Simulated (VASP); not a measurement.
Here is a VASP 6.6.1 calculation.

The input POSCAR:

```
AgBr
1.0
    0.0000000000      2.9251319396      2.8927333264
    2.9251319396      0.0000000000      2.8927333264
    2.9251319396      2.9251319396      0.0000000000
Ag Br
1 1
Direct
    0.0000000000      0.0000000000      0.0000000000
    0.5000000000      0.5000000000      0.5000000000
```

File INCAR.step1:

```
  PREC = Accurate
  ENCUT = 520
  ISMEAR = 0
  SIGMA = 0.01
  LREAL = F
  LASPH = T
  NELM = 100
  NBANDS = 16
  GGA = PE
  ALGO = Normal
  EDIFF = 1E-4
  LWAVE = T
  LCHARG = F
```

Contents of INCAR.step2:

```
  PREC = Accurate
  ENCUT = 520
  EDIFF = 1E-6
  ISMEAR = 0
  SIGMA = 0.01
  LREAL = F
  LASPH = T
  NELM = 100
  ALGO = Normal
  ISIF = 2
  LWAVE = F
  LCHARG = F
  METAGGA = R2SCAN
  LMIXTAU = T
  NBANDS = 16
  ISTART = 1
```

KPOINTS

```
Automatic mesh
0
Gamma
  8 8 8
```

Potentials or basis: VASP PAW PBE potentials, release 64 (Ag, Br).

Command:

```bash
$ cat potpaw_PBE.64/Ag/POTCAR potpaw_PBE.64/Br/POTCAR > POTCAR
$ cp INCAR.step1 INCAR
$ mpirun -np 1 vasp_std > vasp.out
$ cp INCAR.step2 INCAR
$ mpirun -np 1 vasp_std > vasp.out
```

What does it give for the band gap on the k mesh?

1.21 eV, indirect (least direct gap 3.10 eV).

Estimate the pressure.

-1.0 GPa.

Stress tensor (GPa, compression positive):
```
-1.08  0.00  0.00
 0.00 -1.08  0.00
 0.00  0.00 -0.81
```

Caveat: the PAW data sets were made with another functional, which shifts forces and pressure a little. A k mesh can miss the band edges.

Run time: the r2SCAN single point behind this (2 atoms in its input) took 96 s (wall time) on one MPI rank of Intel Xeon Platinum 8375C (Ice Lake). The host was shared with other jobs, which can slow a run.
